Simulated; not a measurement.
Molecular dynamics on a 2×2×1 supercell (16 atoms) of AlGaP2 (ordering on zincblende), relaxed with r2SCAN. Forces come from PBE in a PAW code: Langevin thermostat and barostat (NPT), 2200 K, steps of 1.5 fs. Spin polarisation is off, nuclei are classical, and the run is far too short for thermal averages. The structure comes from a prototype and may be hypothetical.

```yaml
crystal:
  lattice:
    - [7.7357837733, 0.0, 0.0]
    - [0.0, 7.7357837733, 0.0]
    - [0.0, 0.0, 5.4586812611]
  atoms:
    - { symbol: Al, position: [0.0, 0.0, 0.0] }
    - { symbol: P, position: [0.0, 0.25, 0.2498138054] }
    - { symbol: Ga, position: [0.25, 0.25, 0.5] }
    - { symbol: P, position: [0.25, 0.0, 0.7501861946] }
    - { symbol: Al, position: [0.0, 0.5, 0.0] }
    - { symbol: P, position: [0.0, 0.75, 0.2498138054] }
    - { symbol: Ga, position: [0.25, 0.75, 0.5] }
    - { symbol: P, position: [0.25, 0.5, 0.7501861946] }
    - { symbol: Al, position: [0.5, 0.0, 0.0] }
    - { symbol: P, position: [0.5, 0.25, 0.2498138054] }
    - { symbol: Ga, position: [0.75, 0.25, 0.5] }
    - { symbol: P, position: [0.75, 0.0, 0.7501861946] }
    - { symbol: Al, position: [0.5, 0.5, 0.0] }
    - { symbol: P, position: [0.5, 0.75, 0.2498138054] }
    - { symbol: Ga, position: [0.75, 0.75, 0.5] }
    - { symbol: P, position: [0.75, 0.5, 0.7501861946] }
kpoints:
  mp_grid: { grid: [2, 2, 2] }
hamiltonian:
  xc: pbe
scf:
  occupations: { method: fermi_dirac, width: 0.19 }
md:
  ensemble: npt_langevin
  temperature: 2200
  timestep: 1.5
  n_steps: 30
  initial_velocities: maxwell_boltzmann
  seed: 1926
```

Command: `dft run input.yaml --threads 4 --pin off --max-ram 3686MiB --backend cpu --events-out ev --progress --plain --runs-dir out`. It took 87 s on 4 threads of Arm Neoverse V1, with other jobs on the host; peak host memory 1 GiB.

```tsv
step	t (fs)	T (K)	free energy F from step 0 (meV/atom)	kinetic energy (meV/atom)	pressure (GPa)	volume (Å³/atom)	largest force (eV/Å)
0	0	2062	0.0	266.6	3.41	20.42	0.09
1	1.5	2066	2.1	267.0	3.44	20.42	0.38
2	3	2185	8.7	282.4	3.60	20.42	0.78
3	4.5	2002	19.5	258.7	3.63	20.42	1.18
4	6	1909	33.7	246.7	3.78	20.42	1.60
5	7.5	2049	51.3	264.8	4.14	20.41	2.02
6	9	1836	71.6	237.4	4.29	20.41	2.40
7	10.5	1859	93.7	240.4	4.61	20.41	2.76
8	12	1686	117.4	217.9	4.80	20.41	3.11
9	13.5	1616	141.9	208.9	5.05	20.41	3.44
10	15	1406	166.6	181.7	5.20	20.42	3.74
11	16.5	1149	189.2	148.5	5.26	20.42	3.96
12	18	958	207.7	123.8	5.27	20.44	4.08
13	19.5	918	222.4	118.6	5.31	20.45	4.12
14	21	947	234.2	122.4	5.35	20.46	4.21
15	22.5	906	242.5	117.1	5.28	20.47	4.25
16	24	909	245.5	117.5	5.14	20.48	4.21
17	25.5	905	243.6	117.0	4.92	20.49	4.04
18	27	971	239.7	125.5	4.74	20.51	3.83
19	28.5	981	235.1	126.9	4.53	20.52	3.64
20	30	1139	229.0	147.2	4.37	20.53	3.46
21	31.5	1111	221.7	143.5	4.06	20.55	3.35
22	33	1164	214.4	150.5	3.80	20.58	3.23
23	34.5	1257	207.0	162.5	3.59	20.60	3.07
24	36	1412	199.1	182.6	3.46	20.61	2.89
25	37.5	1484	192.3	191.8	3.33	20.62	2.71
26	39	1717	186.7	222.0	3.32	20.63	2.51
27	40.5	1697	183.2	219.4	3.13	20.66	2.45
28	42	1783	181.6	230.5	3.03	20.68	2.41
29	43.5	1873	180.9	242.1	2.92	20.72	2.35
30	45	1778	181.4	229.8	2.67	20.76	2.28
```

The temperature starts at 2062 K, is lowest at step 17 (905 K, 25.5 fs) and ends at 1778 K. The atoms start on their lattice sites with kinetic energy alone, so much of it first passes into potential energy.

Positions (Å) and forces (eV/Å) at step 30:
```
cell (Å): 7.779 0.000 0.000; 0.000 7.779 0.000; 0.000 0.000 5.489
Al   0.251   0.275   0.181    -0.794  -0.069  -1.186
P   -0.108   2.200   1.416     0.846  -0.079  -0.879
Ga   1.915   1.878   2.475    -0.794  -0.652   1.995
P    1.952  -0.105   4.109     0.042   1.638  -0.542
Al   0.179   4.121   0.087    -1.742  -0.484  -0.030
P    0.038   6.064   1.251    -0.642  -0.767   1.959
Ga   1.901   5.807   2.801    -0.213  -0.720  -0.847
P    1.715   3.705   4.026     1.684   0.357  -0.992
Al   3.902   0.143  -0.192     0.876  -1.517   0.384
P    3.787   1.922   1.259     0.701   0.756  -0.631
Ga   5.745   1.812   2.514    -0.236  -0.282   2.252
P    6.093  -0.084   4.223    -1.080   0.811  -0.642
Al   3.763   3.774  -0.287    -0.826   1.194   1.653
P    3.663   5.913   1.255     1.475  -0.791   0.091
Ga   5.844   5.658   3.001    -0.422   0.488  -1.363
P    5.808   3.660   4.293     1.126   0.118  -1.220
```
